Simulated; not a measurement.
TlCl built on the rocksalt prototype, relaxed with r2SCAN: it is cubic, Fm-3m (No. 225); conventional cell a = 6.433 Å, 33.27 Å³ an atom. Tl has 6 Cl at 3.22 Å; Cl has 6 Tl at 3.22 Å. The primitive cell holds 2 atoms in 66.55 Å³. No magnetic order. The prototype was imposed, so other structures may be more stable.

Computed values: HSE06+SOC (4×4×4) gives a least gap of 2.94 eV, direct. r2SCAN's ε∞ is 4.05. On the PBEsol cell (Ω = 63.58 Å³ for two atoms) PBEsol gives ω_TO = 75.7 cm⁻¹, Z* = ±1.870 and ε∞ = 4.642.

Problem. At what wavelength does absorption set in by HSE06+SOC, excitons left aside?

Solution. λ = 1239.84 eV nm/E: 422 nm for the least gap. The direct edge lies in the visible range.

Problem. What refractive index and reflectivity at normal incidence follow, below the gap and above the phonons?

Solution. n = √4.05 = 2.012; R = ((n − 1)/(n + 1))² = (1.012/3.012)² = 11.3 % a face.

Problem. Work out the longitudinal frequency.

Solution. ω_LO² − ω_TO² = 4π Z*² e²/(ε∞ μ Ω), with μ = 204.38×35.45/239.83 = 30.210 u and e² = 14.400 eV Å; √(eV/(u Å²)) is 521.47 cm⁻¹. That gives 1.93e+04 cm⁻², so ω_LO = √(75.7² + 1.93e+04) = 158.2 cm⁻¹; the program prints 158.2.

Problem. What static dielectric constant follows from Lyddane-Sachs-Teller, and how strong is the polar coupling 1/ε∞ − 1/ε⁰?

Solution. ε⁰ = ε∞ (ω_LO/ω_TO)² = 4.642 × (158.2/75.7)² = 20.27 (the run: 20.28). 1/ε∞ − 1/ε⁰ = 0.2154 − 0.0493 = 0.1661, the factor that enters the Fröhlich constant.

Only the levels marked +SOC include spin-orbit coupling.

The meshes of the hybrids are coarse, so their gaps aren't converged to the digits shown.

Timing: 8 timed runs behind this needed 1.8 s to 2.1 min of wall time each (median 11 s), on 2 threads of Intel Xeon Platinum 8259CL (Skylake/Cascade Lake). Of these: PBE band structure (2 atoms), 2.6 s; PBEsol relaxation (2 atoms), 3.8 s; r2SCAN relaxation (2 atoms), 8.4 s; PBE relaxation (2 atoms), 13 s; PBEsol phonon run, 22 s. Each time covers all that its run computed. The hosts were shared with other jobs. The program was a development build.
